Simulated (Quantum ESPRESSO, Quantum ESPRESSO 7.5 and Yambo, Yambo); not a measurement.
**Excitons of LiCl (Fm-3m) on ever denser meshes**

How far does the k mesh set the exciton binding of LiCl (Fm-3m)?

Program: Quantum ESPRESSO 7.5 and Yambo 5.3.0. Level of theory: PBE and many-body steps on it, plane waves. Results are calculated unless marked as measured.

**1. The starting structure**

The structure is cubic, space group Fm-3m (No. 225). Conventional cell: a = 5.143 Å, b = 5.143 Å, c = 5.143 Å, α = 90.00°, β = 90.00°, γ = 90.00°. Nearest to Li lie 6 Cl at 2.57 Å. Nearest to Cl lie 6 Li at 2.57 Å. Farther neighbours and most contacts between anions are not listed.

Coordinates:

```cif
data_structure
_symmetry_space_group_name_H-M 'Fm-3m'
_symmetry_Int_Tables_number 225
_cell_length_a 5.1430
_cell_length_b 5.1430
_cell_length_c 5.1430
_cell_angle_alpha 90.000
_cell_angle_beta 90.000
_cell_angle_gamma 90.000
_cell_volume 136.03
loop_
_atom_site_label
_atom_site_type_symbol
_atom_site_symmetry_multiplicity
_atom_site_Wyckoff_symbol
_atom_site_fract_x
_atom_site_fract_y
_atom_site_fract_z
_atom_site_occupancy
Li1 Li 4 a 0.00000 0.00000 0.00000 1
Cl1 Cl 4 b 0.50000 0.00000 0.00000 1
```

The cell and positions come from the Crystallography Open Database and are kept as given unless a step says otherwise.

**2. Empty states on the mesh, 6×6×6 mesh, 82 bands**

This step: Quantum ESPRESSO 7.5; DFT, PBE, plane waves, norm-conserving pseudopotentials.

The sums over transitions need many empty states on a uniform mesh; this step solves for them.

File pw.in:

```
&control
  calculation = 'nscf'
  prefix = 'x'
  outdir = 'o'
  pseudo_dir = 'pseudo'
/
&system
  ibrav = 0
  nat = 2
  ntyp = 2
  ecutwfc = 66.0
  nbnd = 82
  force_symmorphic = .true.
/
&electrons
  conv_thr = 1e-9
  electron_maxstep = 80
  diago_full_acc = .true.
  diago_thr_init = 5e-6
/
ATOMIC_SPECIES
  Li 6.94 Li.upf
  Cl 35.45 Cl.upf
CELL_PARAMETERS angstrom
  0.0000000000 2.5715000000 2.5715000000
  2.5715000000 0.0000000000 2.5715000000
  2.5715000000 2.5715000000 -0.0000000000
ATOMIC_POSITIONS crystal
  Li 0.0000000000 0.0000000000 0.0000000000
  Cl 0.5000000000 0.5000000000 0.5000000000
K_POINTS automatic
  6 6 6 0 0 0
```

Launch:

```bash
$ OMP_NUM_THREADS=1 mpirun -n 8 pw.x -nk 4 -in pw.in > pw.out
```

The program printed:

```text
Program PWSCF v.7.5 starts

     This program is part of the open-source Quantum ESPRESSO suite
     for quantum simulation of materials; please cite
         "P. Giannozzi et al., J. Phys.:Condens. Matter 21 395502 (2009);
         "P. Giannozzi et al., J. Phys.:Condens. Matter 29 465901 (2017);
         "P. Giannozzi et al., J. Chem. Phys. 152 154105 (2020);
     in publications or presentations arising from this work. More details at

     Atomic positions and unit cell read from directory:
     o/x.save/

     Message from routine setup:
[...]
97.9552  97.9552

          k = 0.2357 0.2357-0.2357 (  2090 PWs)   bands (ev):

[...]
80.2527  81.7149  81.7149  84.2401  84.2401  85.3673  86.7773  87.2968
    87.2968  88.7795  89.3269  89.3269  92.7795  94.0223  94.9227  94.9227
    95.6558  95.6558

          k =-0.3536-0.3536 0.3536 (  2060 PWs)   bands (ev):

     [... further k-points ...]

     highest occupied, lowest unoccupied level (ev):     1.5999    7.8845

     XML data file, pseudopotentials, collected wavefunctions

=------------------------------------------------------------------------------=
   JOB DONE.
=------------------------------------------------------------------------------=
```

Wall time 3 s (8 MPI ranks of Arm Neoverse V2, shared host); peak memory 0.39 GiB; 23 s of CPU time.

Numbers from this step:

```yaml
gap: 6.285 eV
k_of_the_valence_top: 0, 0, 0
k_of_the_conduction_bottom: 0, 0, 0
least_direct_gap: 6.285 eV
k_points_computed: 16
lowest_point_of_the_top_converged_band_above_the_valence_top: 91.8576 eV
```

On this mesh the gap is 6.285 eV.

The density comes from a self-consistent run that is not shown.

**3. Conversion and set-up**

This step: Yambo 5.3.0; conversion and set-up on PBE, plane waves, norm-conserving pseudopotentials.

The states are converted to the many-body program's format and the q mesh is built.

Launch:

```bash
$ (cd o/x.save; p2y > p2y.log; mv SAVE ../..); yambo > setup.log
```

The program printed:

```text
 Yambo, version 5.3.0

 [02] CORE Variables Setup
 =========================

  [02.01] Unit cells
  ==================

  Cell kind             :  FCC
  Atoms in the cell     :  Li  Cl
  number of Li atoms    :  1
  number of Cl atoms    :  1

  List of atomic masses
  Mass of Li    :  6.940000
  Mass of Cl    :  35.45000

  List of atomic coordinates    : [cc]
  Li1       :  0.000000  0.000000  0.000000  order 1
  Cl1       :  4.859431  4.859431  4.859431  order 2

  Alat factors          :  4.859431  4.859431  4.859431 [a.u.]
  Direct lattice volume :  229.5018 [a.u.]
[...]
Q [ 1]         [rlu]:  0.000000  0.000000  0.000000
 Q [ 2]         [rlu]:  0.14937E-17  0.14937E-17  0.16667
 Q [ 3]         [rlu]:  0.29874E-17  0.29874E-17  0.33333
[...]
Q [ 8]         [rlu]: -0.63137E-16  0.16667     -0.33333
 Q [ 9]         [rlu]: -0.29874E-17  0.16667     -0.16667
 Q [10]         [rlu]: -0.79231E-17  0.33333      0.33333
     [... 4 further rows ...]
 Q [15]         [rlu]:  0.166667  0.333333 -0.333333
 Q [16]         [rlu]:  0.166667 -0.500000 -0.333333

  [03.01] X indexes
  =================

   [03.01.01] Sigma indexes
   ========================

 [06] Game Over & Game summary
```

**4. Screening and self-energy, 6×6×6 mesh, 82 bands, screening to 163.3 eV**

Now the one-shot GW correction: screening in the RPA, then the self-energy of the levels asked for.

This step: G0W0 on PBE, plane waves, norm-conserving pseudopotentials.

File gw1.in:

```
HF_and_locXC
gw0
dyson
ppa
em1d
rim_cut
RandQpts= 1000000
RandGvec= 1 RL
EXXRLvcs= 66 Ry
VXCRLvcs= 264 Ry
Chimod= "HARTREE"
% BndsRnXp
 1 | 82 |
%
NGsBlkXp= 12 Ry
% LongDrXp
 1 | 1 | 1 |
%
% GbndRnge
 1 | 82 |
%
DysSolver= "n"
ExtendOut
PPAPntXp= 27.21138 eV
% QPkrange
 1 | 1 | 4 | 7 |
%
```

Launch:

```bash
$ OMP_NUM_THREADS=1 mpirun -n 8 yambo -F gw1.in -J gw1 -C gw1 > gw1.log
```

The program printed:

```text
 Yambo, version 5.3.0

 [02] CORE Variables Setup
 =========================

  [... cell, symmetries and grids as in the set-up ...]

  [02.05] Energies & Occupations
  ==============================

  [X] === General ===
  [X] Electronic Temperature                        :  0.000000  0.000000 [eV K]
  [X] Bosonic    Temperature                        :  0.000000  0.000000 [eV K]
  [X] Finite Temperature mode                       : no
  [X] El. density                                   :  0.29404E+24 [cm-3]
[...]
Sx RL components                                 :  2109

   QP @ state[ 1 ] K range                          :  1  1
   QP @ state[ 1 ] b range                          :   4   7
   GF energies kind                                 : Perdew, Burke & Ernzerhof(X)+Perdew, Burke & Ernzerhof(C)
   GF WF`s kind                                     : Perdew, Burke & Ernzerhof(X)+Perdew, Burke & Ernzerhof(C)
   Xs energies kind                                 : Perdew, Burke & Ernzerhof(X)+Perdew, Burke & Ernzerhof(C)
   Xs WF`s kind                                     : Perdew, Burke & Ernzerhof(X)+Perdew, Burke & Ernzerhof(C)

 [11] Game Over & Game summary
```

This step gave:

| Quantity | Value |
| --- | --- |
| G0W0 gap on the points computed | 8.933 eV |
| starting gap on the mesh | 6.285 eV |
| k of the valence top | 0, 0, 0 |
| k of the conduction bottom | 0, 0, 0 |
| least direct G0W0 gap on the computed points | 8.933 eV |

The gap on the mesh goes from 6.28 eV to 8.93 eV, a correction of +2.65 eV.

The gap opens by 2.649 eV; the next steps shift the empty bands rigidly by 2.649 eV.

**5. Empty states on the mesh, 6×6×6 mesh, 13 bands**

This step: Quantum ESPRESSO 7.5; DFT, PBE, plane waves, norm-conserving pseudopotentials.

Changes to pw.in since step 2:

```diff
@@ -11,3 +11,3 @@
   ecutwfc = 66.0
-  nbnd = 82
+  nbnd = 13
   force_symmorphic = .true.
```

Launch:

```bash
$ OMP_NUM_THREADS=1 mpirun -n 8 pw.x -nk 4 -in pw.in > pw.out
```

The program printed:

```text
[banner, memory and clock lines left out]
Program PWSCF v.7.5 starts

     Atomic positions and unit cell read from directory:
     o/x.save/

     Message from routine setup:
     using ibrav=0 with symmetry is DISCOURAGED, use correct ibrav instead

     bravais-lattice index     =            0
     lattice parameter (alat)  =       6.8723  a.u.
     unit-cell volume          =     229.5018 (a.u.)^3
     number of atoms/cell      =            2
     number of atomic types    =            2
     number of electrons       =        10.00
[...]
13.3924  15.9195  16.0921  16.0926  16.0926

          k = 0.1179 0.1179-0.1179 (  2070 PWs)   bands (ev):

   -41.8888 -11.6414   0.7502   1.5318   1.5318   8.5748  12.4233  12.9952
    12.9952  14.6150  14.6150  16.7244  19.3183

          k = 0.2357 0.2357-0.2357 (  2090 PWs)   bands (ev):

   -41.8876 -11.3637  -0.5953   1.4060   1.4060   8.6350  11.5677  11.5677
    13.2276  16.4012  16.4012  17.5284  22.4138

          k =-0.3536-0.3536 0.3536 (  2060 PWs)   bands (ev):

     [... further k-points ...]

     highest occupied, lowest unoccupied level (ev):     1.5999    7.8845

     XML data file, pseudopotentials, collected wavefunctions
```

Elapsed: 1 s, on 8 MPI ranks; peak memory 0.05 GiB.

This step gave:

* gap: 6.285 eV
* k of the valence top: 0, 0, 0
* k of the conduction bottom: 0, 0, 0
* least direct gap: 6.285 eV
* k points computed: 16
* lowest point of the top converged band, above the valence top: 14.49 eV

On this mesh the gap is 6.285 eV.

**6. Conversion and set-up**

This step: Yambo 5.3.0; conversion and set-up on PBE, plane waves, norm-conserving pseudopotentials.

Launch:

```bash
$ (cd o/x.save; p2y > p2y.log; mv SAVE ../..); yambo > setup.log
```

The program printed:

```text
 Yambo, version 5.3.0

 [02] CORE Variables Setup
 =========================

  [02.01] Unit cells
  ==================

  Cell kind             :  FCC
  Atoms in the cell     :  Li  Cl
  number of Li atoms    :  1
  number of Cl atoms    :  1

  List of atomic masses
  Mass of Li    :  6.940000
  Mass of Cl    :  35.45000

  List of atomic coordinates    : [cc]
  Li1       :  0.000000  0.000000  0.000000  order 1
  Cl1       :  4.859431  4.859431  4.859431  order 2

  Alat factors          :  4.859431  4.859431  4.859431 [a.u.]
  Direct lattice volume :  229.5018 [a.u.]
[...]
Q [ 1]         [rlu]:  0.000000  0.000000  0.000000
 Q [ 2]         [rlu]:  0.14937E-17  0.14937E-17  0.16667
 Q [ 3]         [rlu]:  0.29874E-17  0.29874E-17  0.33333
[...]
Q [ 8]         [rlu]: -0.63137E-16  0.16667     -0.33333
 Q [ 9]         [rlu]: -0.29874E-17  0.16667     -0.16667
 Q [10]         [rlu]: -0.79231E-17  0.33333      0.33333
     [... 4 further rows ...]
 Q [15]         [rlu]:  0.166667  0.333333 -0.333333
 Q [16]         [rlu]:  0.166667 -0.500000 -0.333333

  [03.01] X indexes
  =================

   [03.01.01] Sigma indexes
   ========================

 [06] Game Over & Game summary
```

(Part 1 of 4 ends here.)

[Paths, hosts, dates, memory and timing lines, banners, echoed tables and standing remarks are left out of the program output.]

[Logs are printed without paths, hosts, clocks, repeated set-up lines and the standing remarks that a program may print on its own settings, such as how far it seeks lower states.]

[Runs of the session that timed out or met a known fault of the program may be left out.]

[Hosts, paths, dates, database ids (printed as entryN), source tags and the programs' standing remarks are cut or masked in the printed files.]
